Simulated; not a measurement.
Method: DFT PBE, scalar-relativistic, plane waves, PAW. Settings: cutoff 420 eV, Γ-centred meshes spaced at most about 0.3 Å⁻¹ (2π included), Gaussian smearing. No spin polarisation.

Temperature and zero-point effects are left out.

Question: Order these relaxed structures of PbS by energy, lowest first, with the energy over the lowest of them.
A.

```
Pb S
1.0
    -1.93405    1.93405    7.28066
     1.93405   -1.93405    7.28066
     1.93405    1.93405   -7.28066
Pb S
2 2
Cartesian
  0.0000 0.0000 0.6074
  0.0000 1.9340 4.2477
  0.0000 0.0000 6.6733
  1.9340 0.0000 3.0330
```

B.

```
Pb S
1.0
     3.00271   -3.00207    0.00000
     3.00271    3.00207    0.00000
    -2.11071    0.00000   22.20471
Pb S
2 2
Cartesian
  2.3935 0.0000 20.7976
  1.5012 0.0000 1.4072
  -0.6094 0.0000 20.9198
  4.5041 0.0000 1.2849
```

C.

```
Pb S
1.0
     0.00000    3.00495    3.00495
     3.00495    0.00000    3.00495
     3.00495    3.00495    0.00000
Pb S
1 1
Direct
  0.00000 0.00000 0.00000
  0.50000 0.50000 0.50000
```

D.

```
Pb S
1.0
     4.98300    0.00000    0.00000
    -2.49150    4.31541    0.00000
     0.00000    0.00000    8.49656
Pb S
3 3
Direct
  0.15856 0.84144 0.66667
  0.15856 0.31711 0.33333
  0.68289 0.84144 0.00000
  0.83468 0.16532 0.66667
  0.83468 0.66935 0.33333
  0.33065 0.16532 0.00000
```

Answer: C (0 meV/atom), B (59 meV/atom), A (130 meV/atom), D (255 meV/atom). Forms: C rock salt type, Fm-3m; B C2/m; A I4_1md; D P3_212. Counting S atoms around Pb (those within 1.25 times the shortest such distance or 1.15 times the sum of covalent radii; a plus sign parts nearer from farther groups; the shortest distance is added where it is long for a bond): C has Pb 6 from 3.0 Å; B has Pb 1+4; A has Pb 6 from 3.0 Å; D has Pb 5. Origin: A and D, invented; B, reached from a Materials Project cell; C, reached from a measured cell (COD), among other starts.

No dispersion correction is applied, so the spacing and binding between layers, chains or molecules are poorly described (C2/m), and this can change margins and order among such cells. Spin–orbit coupling, which can matter for Pb, is left out. Cells relaxed within their symmetry can be saddle points. Some candidate types were left out of the draw beforehand, so a known form may be missing.
